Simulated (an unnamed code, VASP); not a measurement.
**Two plane-wave programs on LuH3**

```
CELL_PARAMETERS angstrom
3.22025 0.00000 0.00000
0.00000 3.22025 0.00000
0.00000 0.00000 3.22025
ATOMIC_POSITIONS crystal
Lu 0.00000 0.00000 0.00000
H 0.00000 0.50000 0.50000
H 0.50000 0.00000 0.50000
H 0.50000 0.50000 0.00000
```

Change from the starting cell: species swapped into the SnPd3 type (P4/mmm, No. 123).

Alike in both runs: task relaxation of cell and atoms; functional PBE; k mesh 12 × 12 × 12; occupations gaussian, width 0.02 eV; no spin polarisation.

```csv
,VASP,unnamed code
version,VASP 6.6.1,unnamed code
potentials or method,"VASP PAW PBE potentials, release 64 (Lu, H)","scalar-relativistic, plane waves, PAW"
plane-wave cutoff (eV),600,420
valence electrons in the cell,28,28
```

```csv
,VASP,unnamed code,unnamed code less VASP
"gap on the k mesh at the Fermi level, each at its own relaxed structure (eV)",none,none,-
relaxed volume (Å³/atom),8.37,8.35,-0.026
relaxed cell length with the largest relative difference (Å),3.224,3.220,-0.0033
```

A gap of «none» marks a metal or a gap that the smearing closes.

The runs have no spin-orbit coupling, so splittings on Lu are missing.

How long it took:

|  | VASP | unnamed code |
| --- | --- | --- |
| wall time | not given | 4.2 s |
| run on | 1 core | 1 thread |
| processor | Intel Xeon Platinum 8488C (Sapphire Rapids) | Intel Xeon 6975P-C (Granite Rapids) |
| launch command | `mpirun -np 1 vasp_std > vasp.out` | `dft run input.yaml --threads 1 --pin off --max-ram 2048MiB --backend cpu --events-out ev --progress --plain --runs-dir out` |

Each time is that of a single run on a host shared with other jobs, which can slow it. The unnamed code's time covers its whole relaxation, of 2 steps. The unnamed code was a development build.
